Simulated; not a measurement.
The elements of this relaxed trial crystal are hidden behind letters.

```
lattice vectors (Å)
   0.0000    2.2422    6.7189
   1.5849    0.0000    6.7189
   1.5849    2.2422    0.0000
fractional positions
X 0.6669 0.6669 0.3331
X 0.3331 0.3331 0.6669
Z 0.0000 0.0000 0.0000
```

Method: DFT PBE, scalar-relativistic, plane waves, PAW. Cutoff 420 eV, Γ-centred 14×14×14 mesh (3-atom cell), Gaussian smearing of 0.10 eV, no spin polarisation.

```
Space group                                 : Fmmm (No. 69)
Conventional cell                           : a = 3.170 Å, b = 4.484 Å, c = 13.438 Å
Volume per atom                             : 15.92 Å³
Density                                     : 13.07 g/cm³
Energy over the elements                    : 0.00 eV/atom
Gap on the 14×14×14 mesh of the 3-atom cell : 0 eV (a metal)
```

Energies are uncorrected and count from the elements' standard states at the same level.

Q: X is a d-block element of period 5 and Z is a d-block element of period 6. Which elements are they?

A: X = Mo, Z = W, so the formula is Mo2W. Density times volume gives a mean mass of 13.07 × 15.92/1.6605 = 125.3 u per atom, and this set has 125.2 u. Mo has 6 Mo at 2.74–2.75 Å, 2 W at 2.75 Å, 4 Mo at 3.16–3.17 Å and 2 W at 3.17 Å; around W lie 4 W at 2.75 Å, 4 Mo at 2.75 Å, 2 W at 3.17 Å and 4 Mo at 3.17 Å. Other sets within the hints have nearly the same mass, so mass alone doesn't settle it; this one was computed.

These runs have no spin–orbit coupling, which can matter for W. A structure relaxed within its symmetry needn't be a true minimum.

Wall times with 3 atoms in the input, where recorded: PBE single point, 21 s; PBE cell relaxation (2 runs), 45 s to 5.7 min each. They ran on one thread of Intel Xeon at 2.5 GHz (Skylake/Cascade Lake). Launch command: `dft run input.yaml --threads 1 --pin off --max-ram 2560MiB --backend cpu --events-out ev --progress --plain --runs-dir out`. Each time covers all that its run computed. The hosts were shared, and the program was a development build.
